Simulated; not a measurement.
Method: DFT PBE, scalar-relativistic, plane waves, PAW. The screen uses 420 eV, coarse Γ-centred meshes (up to 0.6 Å⁻¹ on the start cell), Gaussian smearing of 0.2 eV, tolerances of 0.08 eV/Å and 0.8 GPa and 16 steps at most, with the symmetry of each start kept. No spin polarisation. Energies are free energies per atom, good to about 0.1 eV/atom between metallic cells, end volumes are rough, and groups of ends are read at 0.1 Å.

Two trial cells of Sn₂Te, not yet relaxed:

A.

```xyz
3
Lattice="3.8850 0.0000 0.0000 -1.9425 3.3645 0.0000 0.0000 0.0000 7.2508" Properties=species:S:1:pos:R:3 pbc="T T T"
Sn    0.0000    0.0000    2.5198
Sn    0.0000    0.0000    4.7310
Te    0.0000    0.0000    0.0000
```

B.

```xyz
3
Lattice="0.0000 3.5457 3.5457 3.5457 0.0000 3.5457 3.5457 3.5457 0.0000" Properties=species:S:1:pos:R:3 pbc="T T T"
Sn    5.3185    5.3185    5.3185
Sn    1.7728    1.7728    1.7728
Te    0.0000    0.0000    0.0000
```

Question: Which is lower as given, and which after relaxing?

Answer: As given, B is lower by 1.18 eV/atom. Relaxed, A is lower by 0.19 eV/atom, so the order turns round. A goes from P6/mmm at 31.6 Å³/atom to P6/mmm at 29.6 Å³/atom and gains 1.46 eV/atom. B goes from Fm-3m at 29.7 Å³/atom to Fm-3m at 34.3 Å³/atom and gains 0.09 eV/atom. The closest pair in A goes from Sn–Sn at 2.21 Å to Sn–Te at 3.21 Å. The closest pair in B goes from Sn–Te at 3.07 Å to Sn–Te at 3.22 Å. At the end: counting Te atoms around Sn (those within 1.25 times the shortest such distance or 1.15 times the sum of covalent radii, 1.27 where that leaves under three), A has Sn 1 and B has Sn 4. The lowest end among all the guesses of this search lies 0.16 eV/atom under the better of the two.

Spin–orbit coupling, which can matter for Te, is left out.

Run times: of two of the runs behind this (PBE cell relaxation; inputs of 3 atoms), the shorter took 3.1 s of wall time and the longer 20 s, on one thread of Intel Xeon 6975P-C (Granite Rapids). Launch command: `dft run input.yaml --threads 1 --pin off --max-ram 2560MiB --backend cpu --events-out ev --progress --plain --runs-dir out`. The hosts were shared with other jobs. The program was a development build.
